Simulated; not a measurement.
O-17 NMR of the central transition in LiNbO3 at a changed volume

Cell: an entry of the Crystallography Open Database (COD), relaxed with PBE at fixed cell and then changed (volume scaled by 0.96, ions relaxed).

```cif
data_LiNbO3
_symmetry_space_group_name_H-M 'R-3:H'
_symmetry_Int_Tables_number 148
_cell_length_a 5.1416
_cell_length_b 5.1416
_cell_length_c 14.1620
_cell_angle_alpha 90.000
_cell_angle_beta 90.000
_cell_angle_gamma 120.000
loop_
_atom_site_label
_atom_site_type_symbol
_atom_site_symmetry_multiplicity
_atom_site_Wyckoff_symbol
_atom_site_fract_x
_atom_site_fract_y
_atom_site_fract_z
Li Li 6 c 0.0000 0.0000 0.6442
Nb Nb 6 c 0.0000 0.0000 0.8570
O O 18 f 0.3557 0.9818 0.4213
```

One atom of each set is listed; the run and its k-mesh use a cell of 10 atoms with edges of 5.58, 5.58, 5.58 Å.

Method: Kohn–Sham DFT, PBE, plane waves and PAW, scalar-relativistic, 420 eV cutoff, Γ-centred 7×7×7 k-points, Fermi–Dirac smearing 0.02 eV.

O-17 has I = 5/2 and Q = -25.58 mb (Pyykkö 2018); at 14.1 T its Larmor frequency is ν₀ = 81.4 MHz. Only the quadrupole interaction is simulated: positions count from each site's isotropic chemical shift, and J coupling is left out, as are shift anisotropy and dipolar coupling, which fast spinning averages.

Simulated pattern of one O site (fast magic-angle spinning, Gaussian broadening 0.02 kHz):

```
offset (kHz)  height
     -0.3564       0
     -0.3402       5
     -0.3241       9
     -0.3080      11
     -0.2919      19
     -0.2758      26
     -0.2597      28
     -0.2436      30
     -0.2275      33
     -0.2114      39
     -0.1953      60
     -0.1792     100
     -0.1631      91
     -0.1469      86
     -0.1308      95
     -0.1147      80
     -0.0986      63
     -0.0825      54
     -0.0664      48
     -0.0503      44
     -0.0342      40
     -0.0181      35
     -0.0020      15
      0.0141       1
```

(1) Which |C_Q| and η does the pattern imply?

## Answers

(1) The pattern spans 0.336 kHz before broadening and its centre of gravity is at -0.146 kHz, which fixes P_Q; the places of the horns and steps fix η. That gives P_Q = 1.41 MHz, |C_Q| = 1.31 MHz and η = 0.69. The sign of C_Q can't be read from the pattern.

Without spin–orbit coupling (the program notes it for Nb) the gradients can shift by some per cent, and by up to a factor of two, as the program warns. At this changed cell the PBE pressure is 6 GPa.

The relaxation (4 steps) took 11 s of wall time (38 s of CPU time) and 0.64 GiB at its peak, on 4 threads of Intel Xeon Platinum 8488C (Sapphire Rapids) (x86_64; 16 cores open to the job, memory cap 8.0 GiB, no GPU), a shared host with a load of 0.3 a core.
